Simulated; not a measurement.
Level of theory: DFT PBE, scalar-relativistic, plane waves, PAW. All cells share a 420 eV cutoff and Γ-centred k meshes spaced about 0.3 Å⁻¹ or finer (0.25 for metals, 2π included). Collinear spin in cells that started with moments and kept them past the coarse steps, no spin elsewhere.

Temperature and zero-point effects are left out. All come from trial cells, and lower structures may exist.

**Question.** These unrelaxed guesses for MgFe3O are each relaxed within their symmetry. Order them by the energy at which they end, lowest first.
A.

```
Mg Fe O
1.0
     2.90000    0.00000    0.00000
     0.00000    2.90000    0.00000
     0.00000    0.00000    6.95000
Mg Fe O
1 3 1
Direct
  0.00000 0.00000 0.00000
  0.50000 0.50000 0.70000
  0.50000 0.50000 0.30000
  0.00000 0.00000 0.50000
  0.50000 0.50000 0.00000
```

B.

```
Mg Fe O
1.0
     2.92000    0.00000    0.00000
     0.00000    2.92000    0.00000
     0.00000    0.00000   13.45000
Mg Fe O
2 6 2
Direct
  0.00000 0.50000 0.92000
  0.50000 0.00000 0.08000
  0.00000 0.50000 0.24000
  0.50000 0.00000 0.76000
  0.50000 0.00000 0.34400
  0.00000 0.50000 0.44800
  0.00000 0.50000 0.65600
  0.50000 0.00000 0.55200
  0.50000 0.00000 0.92000
  0.00000 0.50000 0.08000
```

C.

```
Mg Fe O
1.0
     2.93000    0.00000    0.00000
     0.00000    2.93000    0.00000
     0.00000    0.00000   19.74000
Mg Fe O
3 9 3
Direct
  0.00000 0.00000 0.10700
  0.50000 0.50000 0.00000
  0.00000 0.00000 0.89300
  0.50000 0.50000 0.21600
  0.50000 0.50000 0.78400
  0.00000 0.00000 0.71300
  0.00000 0.00000 0.28700
  0.50000 0.50000 0.35800
  0.00000 0.00000 0.42900
  0.00000 0.00000 0.57100
  0.50000 0.50000 0.50000
  0.50000 0.50000 0.64200
  0.50000 0.50000 0.10700
  0.00000 0.00000 0.00000
  0.50000 0.50000 0.89300
```

**Answer.** C (ends in P4/mmm, 0 meV/atom), B (ends in P4/nmm, 73 meV/atom), A (ends in P4/mmm, 274 meV/atom).

No Hubbard U is applied to the 3d shell of Fe. Another magnetic order may lie lower. Cells relaxed within their symmetry can be saddle points. Some structure types and database cells were kept out of the candidates from the start, so a known form may be missing.

Time and hardware: 6 of the runs behind this (PBE cell relaxation; inputs of 5 to 15 atoms) needed 29 s to 20 min of wall time each (median 4 min), on one thread of Intel Xeon Platinum 8375C (Ice Lake). Launch command: `dft run input.yaml --threads 1 --pin off --max-ram 2560MiB --backend cpu --events-out ev --progress --plain --runs-dir out`. The hosts were shared, and the program was a development build.
